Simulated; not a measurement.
# AlAs: the cost of one run

Program: an electronic-structure code. Level of theory: DFT PBE, scalar-relativistic, plane waves, PAW. These are calculated values, not measurements.

1 further run of the same task is left out (set aside as unsound or not needed).

### 1 The system as given

Symmetry: Cmcm, No. 63, orthorhombic system. The conventional cell has a = 4.978 Å, b = 6.392 Å, c = 5.125 Å, α = 90.00°, β = 90.00°, γ = 90.00°. Al (site symmetry m2m) is surrounded by 5 As at 2.52 to 2.67 Å. As (site symmetry m2m) has 5 Al at 2.52 to 2.67 Å as nearest neighbours.

Coordinates:

```cif
data_structure
_symmetry_space_group_name_H-M 'P 1'
_symmetry_Int_Tables_number 1
_cell_length_a 4.0506
_cell_length_b 4.0506
_cell_length_c 5.1245
_cell_angle_alpha 90.000
_cell_angle_beta 90.000
_cell_angle_gamma 104.179
_cell_volume 81.52
loop_
_atom_site_label
_atom_site_type_symbol
_atom_site_fract_x
_atom_site_fract_y
_atom_site_fract_z
_atom_site_occupancy
Al1 Al 0.86112 0.13888 0.25000 1
Al2 Al 0.13888 0.86112 0.75000 1
As1 As 0.25603 0.74397 0.25000 1
As2 As 0.74397 0.25603 0.75000 1
```

The cell was relaxed beforehand at this level, from a generated guess; it is a trial structure. At a tolerance of 0.05 Å it has space group Cmcm (No. 63); it has 20.38 Å³/atom, an uncorrected energy of -0.21 eV/atom over the elements.

### 2 Static run: bands, density of states and charges

Input file input.yaml:

```yaml
crystal:
  lattice:
    - [2.4888074284, -3.195811741, 0.0]
    - [2.4888074284, 3.195811741, 0.0]
    - [0.0, 0.0, 5.1245472028]
  atoms:
    - { symbol: Al, position: [0.8611165289, 0.1388834711, 0.25] }
    - { symbol: Al, position: [0.1388834711, 0.8611165289, 0.75] }
    - { symbol: As, position: [0.256030911, 0.743969089, 0.25] }
    - { symbol: As, position: [0.743969089, 0.256030911, 0.75] }
basis:
  ecutwfc: 420
kpoints:
  mp_grid: { grid: [12, 12, 10] }
  band_path:
    path:
      - [[0.0, 0.0, 0.0], [-0.5, 0.5, 0.0], [-0.4016213, 0.5983787, 0.0]]
      - [[0.4016213, 0.4016213, 0.0], [0.0, 0.0, 0.0], [0.0, 0.0, 0.5], [0.4016213, 0.4016213, 0.5]]
      - [[-0.4016213, 0.5983787, 0.5], [-0.5, 0.5, 0.5], [-0.5, 0.5, 0.0]]
      - [[0.0, 0.0, 0.0], [0.0, 0.5, 0.0], [0.0, 0.5, 0.5], [0.0, 0.0, 0.5], [-0.5, 0.5, 0.5]]
    npoints: 14
hamiltonian:
  xc: pbe
scf:
  occupations: { method: gaussian, width: 0.1 }
  n_extra_bands: 10
output:
  forces: true
  stress: true
  eigenvalues: true
  populations: true
  dos: { projected: true, de: 0.02, nscf_kmesh: { grid: [15, 15, 12] } }
  bader: true
```

Launch:

```sh
$ dft run input.yaml --threads 1 --pin off --max-ram 2560MiB --backend cpu --events-out ev --progress --plain --runs-dir out
```

Q: Estimate wall time and peak memory on 1 thread of Arm Neoverse V1, shared host.

About 1.9 min, with a peak of 0.85 GiB.
